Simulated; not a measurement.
Runs of the program on MgSe. The structure is hexagonal, space group P-6m2 (No. 187). Conventional cell: a = 4.490 Å, b = 4.490 Å, c = 2.759 Å, α = 90.00°, β = 90.00°, γ = 120.00°. Around Mg (site symmetry -6m2) lie 2 Mg at 2.76 Å and 6 Se at 2.94 Å. Se (site symmetry -6m2) is surrounded by 2 Se at 2.76 Å and 6 Mg at 2.94 Å. The cell was built by a generator and needn't be a form met in nature.

```csv
task,level,spin,cell,k mesh,points for each segment of the path,gap on the mesh (eV),pressure (GPa),relaxed volume (Å³/atom)
relaxation of cell and atoms,PBEsol,off,relaxed,7 × 7 × 10,-,(a),0.0,21.18
relaxation of cell and atoms,LDA,off,relaxed,7 × 7 × 10,-,0.51,0.0,(b)
band structure,LDA,"SOC, no magnetisation",as given,5 × 5 × 7,14,none,0.8,-
band structure,PBEsol,off,as given,7 × 7 × 10,14,none,1.1,-
```

Alike in all rows: potentials or basis built-in PAW; cutoff (eV) 420; smearing fermi-dirac 0.05 eV.

Q: Estimate the missing entries.

A: (a) 0.61; (b) 20.52.

Caveats: the PAW data sets come from PBE, with cores solved anew for the run's functional, which leaves a small shift of forces and pressure; odd divisions of the mesh miss points on the zone boundary, where band edges often lie, so the gap on the mesh can be too wide (some runs); the plane-wave basis is chosen anew once the cell has moved, so the energies of steps on either side of that aren't comparable (some runs).

A k mesh can miss the band edges, and rows without SOC leave out spin-orbit coupling on Se.

A gap of «none» marks a metal or a gap under the smearing width.

Wall-clock times with 2 atoms in the input: PBEsol band structure, 2.3 s; LDA band structure with spin-orbit coupling, 6.2 s; PBEsol cell relaxation, 12 s; LDA cell relaxation, 14 s. They ran on 2 threads of Intel Xeon Platinum 8488C (Sapphire Rapids). Launch command: `dft run input.yaml --threads 2 --pin off --max-ram 5632MiB --backend cpu --events-out ev --progress --plain --runs-dir out`. This isn't a like-for-like benchmark. The hosts were shared, and the program was a development build.
